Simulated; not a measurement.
Molecular dynamics on a 2×2×2 supercell (32 atoms) of Li3P (BiF3 type), relaxed with r2SCAN. Forces come from PBE: a Langevin thermostat at fixed volume, 450 K, steps of 1 fs. Classical nuclei, no spin polarisation; a few dozen steps show the first response, not equilibrium. The structure comes from a prototype and may be hypothetical.

```yaml
crystal:
  lattice:
    - [0.0, 5.9311634813, 5.9311634813]
    - [5.9311634813, 0.0, 5.9311634813]
    - [5.9311634813, 5.9311634813, 0.0]
  atoms:
    - { symbol: Li, position: [0.125, 0.125, 0.125] }
    - { symbol: Li, position: [0.375, 0.375, 0.375] }
    - { symbol: Li, position: [0.25, 0.25, 0.25] }
    - { symbol: P, position: [0.0, 0.0, 0.0] }
    - { symbol: Li, position: [0.125, 0.125, 0.625] }
    - { symbol: Li, position: [0.375, 0.375, 0.875] }
    - { symbol: Li, position: [0.25, 0.25, 0.75] }
    - { symbol: P, position: [0.0, 0.0, 0.5] }
    - { symbol: Li, position: [0.125, 0.625, 0.125] }
    - { symbol: Li, position: [0.375, 0.875, 0.375] }
    - { symbol: Li, position: [0.25, 0.75, 0.25] }
    - { symbol: P, position: [0.0, 0.5, 0.0] }
    - { symbol: Li, position: [0.125, 0.625, 0.625] }
    - { symbol: Li, position: [0.375, 0.875, 0.875] }
    - { symbol: Li, position: [0.25, 0.75, 0.75] }
    - { symbol: P, position: [0.0, 0.5, 0.5] }
    - { symbol: Li, position: [0.625, 0.125, 0.125] }
    - { symbol: Li, position: [0.875, 0.375, 0.375] }
    - { symbol: Li, position: [0.75, 0.25, 0.25] }
    - { symbol: P, position: [0.5, 0.0, 0.0] }
    - { symbol: Li, position: [0.625, 0.125, 0.625] }
    - { symbol: Li, position: [0.875, 0.375, 0.875] }
    - { symbol: Li, position: [0.75, 0.25, 0.75] }
    - { symbol: P, position: [0.5, 0.0, 0.5] }
    - { symbol: Li, position: [0.625, 0.625, 0.125] }
    - { symbol: Li, position: [0.875, 0.875, 0.375] }
    - { symbol: Li, position: [0.75, 0.75, 0.25] }
    - { symbol: P, position: [0.5, 0.5, 0.0] }
    - { symbol: Li, position: [0.625, 0.625, 0.625] }
    - { symbol: Li, position: [0.875, 0.875, 0.875] }
    - { symbol: Li, position: [0.75, 0.75, 0.75] }
    - { symbol: P, position: [0.5, 0.5, 0.5] }
kpoints:
  mp_grid: { grid: [2, 2, 2] }
hamiltonian:
  xc: pbe
scf:
  occupations: { method: fermi_dirac, width: 0.039 }
md:
  ensemble: nvt_langevin
  temperature: 450
  timestep: 1.0
  n_steps: 30
  initial_velocities: maxwell_boltzmann
  seed: 875
```

Command: `dft run input.yaml --threads 4 --pin off --max-ram 3686MiB --backend cpu --events-out ev --progress --plain --runs-dir out`.

Task: It ran on 4 threads of AMD EPYC (Zen 3), on a shared host, load about 0.9 per core. About how long did it take, and how much host memory at the peak?

Result: About 2.7 min, with a peak of 1.4 GiB.

Task: How do temperature and energy develop?

Result: The temperature starts at 436 K, is lowest at step 22 (203 K, 22 fs) and ends at 281 K. The thermostat hasn't had time to restore it. The atoms start on their lattice sites with kinetic energy alone, so much of it first passes into potential energy. By the last step the atoms have moved 0.20 Å in the root mean square, the drift of the whole cell taken out, 0.39 Å at most.
```tsv
step	t (fs)	T (K)	free energy F from step 0 (meV/atom)	kinetic energy (meV/atom)	largest force (eV/Å)
0	0	436	0.0	56.3	0.00
1	1	445	0.2	57.6	0.08
2	2	440	0.9	56.9	0.16
3	3	435	1.9	56.2	0.23
4	4	430	3.4	55.6	0.32
5	5	421	5.2	54.5	0.40
6	6	396	7.3	51.1	0.47
7	7	395	9.6	51.0	0.54
8	8	373	12.3	48.2	0.61
9	9	329	15.0	42.6	0.67
10	10	314	17.8	40.6	0.72
11	11	310	20.6	40.1	0.78
12	12	301	23.5	38.9	0.84
13	13	298	26.4	38.5	0.89
14	14	268	29.2	34.6	0.93
15	15	260	31.8	33.6	0.96
16	16	241	34.3	31.2	0.97
17	17	225	36.6	29.1	0.98
18	18	232	38.6	29.9	0.99
19	19	216	40.3	27.9	0.98
20	20	218	41.7	28.2	1.00
21	21	218	42.9	28.1	1.02
22	22	203	43.7	26.3	1.02
23	23	211	44.1	27.3	1.02
24	24	227	44.1	29.4	1.02
25	25	247	43.9	31.9	1.02
26	26	250	43.5	32.3	1.01
27	27	236	43.0	30.6	0.99
28	28	253	42.4	32.8	0.99
29	29	262	41.7	33.8	1.05
30	30	281	41.0	36.3	1.12
```

Positions (Å) and forces (eV/Å) at step 30:
```
Li   1.797   1.587   1.331    -0.684  -0.136   0.520
Li   4.413   4.271   4.408     0.203   0.530   0.267
Li   3.244   2.848   3.023    -0.172  -0.005  -0.292
P   -0.069  -0.051  -0.012     0.845  -0.026   0.222
Li   4.677   4.407   1.447    -0.614  -0.080   0.291
Li   7.354   7.473   4.362     0.189   0.049   0.104
Li   5.770   6.267   2.965     0.187  -0.221  -0.207
P    3.253   2.882  -0.041    -1.013   0.326   0.352
Li   4.421   1.275   4.652     0.097   0.619  -0.536
Li   7.387   4.528   7.439     0.228  -0.430  -0.063
Li   5.991   3.050   5.896    -0.017  -0.059   0.082
P    2.956  -0.051   2.993    -0.227   0.591  -0.115
Li   7.212   4.598   4.212     0.257  -0.313   0.402
Li  10.390   7.475   7.406    -0.134  -0.120  -0.280
Li   8.816   5.857   5.761    -0.080  -0.296   0.280
P    5.965   2.830   3.100     0.049  -0.125  -0.307
Li   1.528   4.480   4.407    -0.296  -0.667   0.041
Li   4.648   7.310   7.395    -0.450   0.195   0.087
Li   2.859   5.821   5.884     0.449   0.052  -0.078
P   -0.059   3.025   2.887     0.256  -0.292   0.034
Li   4.368   7.454   4.396     0.078  -0.324  -0.007
Li   7.374  10.422   7.452    -0.204  -0.140  -0.059
Li   5.830   8.861   5.814     0.221   0.069  -0.119
P    2.980   5.764   2.977     0.257   0.591  -0.063
Li   4.308   4.606   7.386     0.550  -0.521   0.113
Li   7.442   7.194  10.435     0.148   0.808  -0.056
Li   6.077   6.023   8.977    -0.309  -0.192  -0.108
P    2.950   2.912   6.000    -0.094   0.310  -0.407
Li   7.464   7.386   7.278    -0.217  -0.131   0.294
Li  10.308  10.328  10.305     0.256   0.020  -0.124
Li   8.796   8.844   8.764    -0.007   0.091   0.295
P    5.922   5.919   5.937     0.246  -0.171  -0.561
```
